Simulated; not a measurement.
CaZn2N2 (CaAl2Si2 type) at its r2SCAN geometry, run in a plane-wave code at 2 levels of theory. Values at 0 K without nuclear motion; spin polarisation is off, and the phase may be a hypothetical one.

The LDA input:
```yaml
crystal:
  lattice:
    - [3.4402062179, 0.0, 0.0]
    - [-1.720103109, 2.979305979, 0.0]
    - [0.0, 0.0, 5.9778878556]
  atoms:
    - { symbol: Ca, position: [0.0, 0.0, 0.0] }
    - { symbol: Zn, position: [0.3333333333, 0.6666666667, 0.6382787758] }
    - { symbol: Zn, position: [0.6666666667, 0.3333333333, 0.3617212242] }
    - { symbol: "N", position: [0.3333333333, 0.6666666667, 0.2612938054] }
    - { symbol: "N", position: [0.6666666667, 0.3333333333, 0.7387061946] }
kpoints:
  mp_grid: { grid: [12, 12, 4] }
  band_path:
    path:
      - [0.0, 0.0, 0.0]
      - [0.5, 0.0, 0.0]
      - [0.3333333333, 0.3333333333, 0.0]
      - [0.0, 0.0, 0.5]
      - [0.5, 0.0, 0.5]
      - [0.3333333333, 0.3333333333, 0.5]
    npoints: 1
hamiltonian:
  xc: lda
scf:
  occupations: { method: fixed }
  n_extra_bands: 5
output:
  forces: true
  stress: true
  eigenvalues: true
```

Main results, then, where recorded, the levels near the gap in eV from the Fermi energy (columns number the bands from 0), one row a point of the path (Γ, M, K, A, L, H):
```
Crystal: 5 atoms, lattice volume = 61.270 Å³
Symmetry: 12 space group operations
Space group: P-3m1 (ITA 164)
```
```
Basis set: ecut = 420 eV, 1159 PW (Γ)
Bands: 27, of which v1, the nominal top of the filled ones, is band 22 counted from 1 (21 counted from 0)
k-points: 69 of 576
Free energy (F): -9015.524686 eV
Fermi energy:    10.144986 eV
--- Forces (eV/Å), atoms counted from 1 ---
  atom   1  Ca      0.00000      0.00000      0.00000
  atom   2  Zn      0.00000      0.00000      0.05732
  atom   3  Zn      0.00000      0.00000    -0.05732
  atom   4  N       0.00000      0.00000      0.08362
  atom   5  N       0.00000      0.00000    -0.08362
--- Stress (GPa, compression-positive) ---
       -7.072147       0.000000       0.000000
        0.000000      -7.072147       0.000000
        0.000000       0.000000      -6.746098
  P = ⅓ Tr σ = -6.9635 GPa (-69.635 kbar)
```
```tsv
band_19	band_20	band_21	band_22	band_23	band_24
-0.175	0.000	0.000	0.761	3.193	3.817
-2.190	-2.015	-1.377	2.293	4.326	5.074
-2.052	-2.052	-1.896	4.633	4.633	4.979
-0.589	-0.500	-0.500	2.496	2.729	4.185
-2.529	-0.986	-0.873	2.412	3.555	3.963
-2.435	-1.755	-1.755	3.916	3.916	5.807
```

LDA gives a direct gap of 0.76 eV at Γ.

Question: In the first input these blocks are replaced (the band path and keys that only write files left aside):
```yaml
hamiltonian:
  xc: r2scan
```
What comes out?

Answer:
```
Basis set: ecut = 500 eV, 1581 PW (Γ)
Bands: 27, of which v1, the nominal top of the filled ones, is band 22 counted from 1 (21 counted from 0)
k-points: 69 of 576
Free energy (F): -9245.367163 eV
Fermi energy:    10.341415 eV
--- Forces (eV/Å), atoms counted from 1 ---
  atom   1  Ca      0.00000      0.00000      0.00000
  atom   2  Zn      0.00000      0.00000    -0.00101
  atom   3  Zn      0.00000      0.00000      0.00101
  atom   4  N       0.00000      0.00000    -0.00048
  atom   5  N       0.00000      0.00000      0.00048
--- Stress (GPa, compression-positive) ---
       -0.001792       0.000000       0.000000
        0.000000      -0.001792       0.000000
        0.000000       0.000000      -0.007212
  P = ⅓ Tr σ = -0.0036 GPa (-0.036 kbar)
```
```tsv
band_19	band_20	band_21	band_22	band_23	band_24
-0.202	0.000	0.000	1.130	3.723	4.361
-2.234	-2.009	-1.398	2.709	4.876	5.593
-2.092	-2.092	-1.941	5.140	5.140	5.568
-0.577	-0.510	-0.510	2.892	3.243	4.709
-2.564	-1.018	-0.918	2.889	3.992	4.545
-2.455	-1.803	-1.803	4.432	4.432	6.303
```
The r2SCAN gap is direct at Γ: 1.13 eV. The mean stress is close to zero (0.00 GPa).

Totals of different functionals can't be compared.

Cost: 5 timed runs behind this (inputs of 5 atoms) needed 2.5 to 41 s of wall time each (median 5.4 s), on 4 threads of Intel Xeon Platinum 8375C (Ice Lake). For example: LDA single point, 2.5 s; r2SCAN single point, 5.4 s; r2SCAN relaxation, 23 s. Launch command: `dft run input.yaml --threads 4 --pin off --max-ram 7372MiB --backend cpu --events-out ev --progress --plain --runs-dir out`. Each time covers all that its run computed. The hosts were shared with other jobs. The program was a development build.
